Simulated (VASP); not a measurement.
Wanted: the native input for a VASP 6.6.1 run.

```yaml
Task: single point
Functional: PBE
Potentials_or_basis: VASP PAW PBE potentials, release 64 (Ti_sv, C)
Cutoff: 520 eV
k_mesh: 6 × 6 × 4
Occupations: gaussian, width 0.1 eV
Spin: no spin polarisation
Dipole_correction: no
Further_INCAR_settings: ALGO = Normal; EDIFF = 1e-06; NBANDS = 21
```

The structure of Ti2C lies in POSCAR:

```
Ti2C
1.0
    3.1013703400      0.0000000000      0.0000000000
    0.0000000000      3.1013703400      0.0000000000
    0.0000000000      0.0000000000      4.3860000000
Ti C
2 1
Direct
    0.0000000000      0.0000000000      0.0000000000
    0.5000000000      0.5000000000      0.5000000000
    0.0000000000      0.0000000000      0.5000000000
```

The cell was built by a generator and needn't be a form met in nature.

The cell isn't the ideal one: ordered vacancies on the anion sites of rock salt (P4/mmm, No. 123).

These files were run (other wordings do the same):

INCAR

```
SYSTEM = Ti2C
PREC = Accurate
ENCUT = 520
EDIFF = 1E-6
ISMEAR = 0
SIGMA = 0.1
LREAL = .False.
LASPH = .True.
NELM = 100
ALGO = Normal
ISIF = 2
LWAVE = .False.
LCHARG = .False.
GGA = PE
NBANDS = 21
```

KPOINTS

```
regular mesh
0
Gamma
  6 6 4
  0 0 0
```

Potentials or basis: VASP PAW PBE potentials, release 64 (Ti_sv, C).

The run is started by

```console
$ cat potpaw_PBE.64/Ti_sv/POTCAR potpaw_PBE.64/C/POTCAR > POTCAR
$ mpirun -np 1 vasp_std > vasp.out
```

It gave:

```
Pressure               : -11.4 GPa
Band gap on the k mesh : none (metal or under the smearing width)
```

It took 15 s on 1 thread of Intel(R) Xeon(R) Platinum 8488C (Sapphire Rapids), with other jobs on the host, peak memory 0.16 GiB.
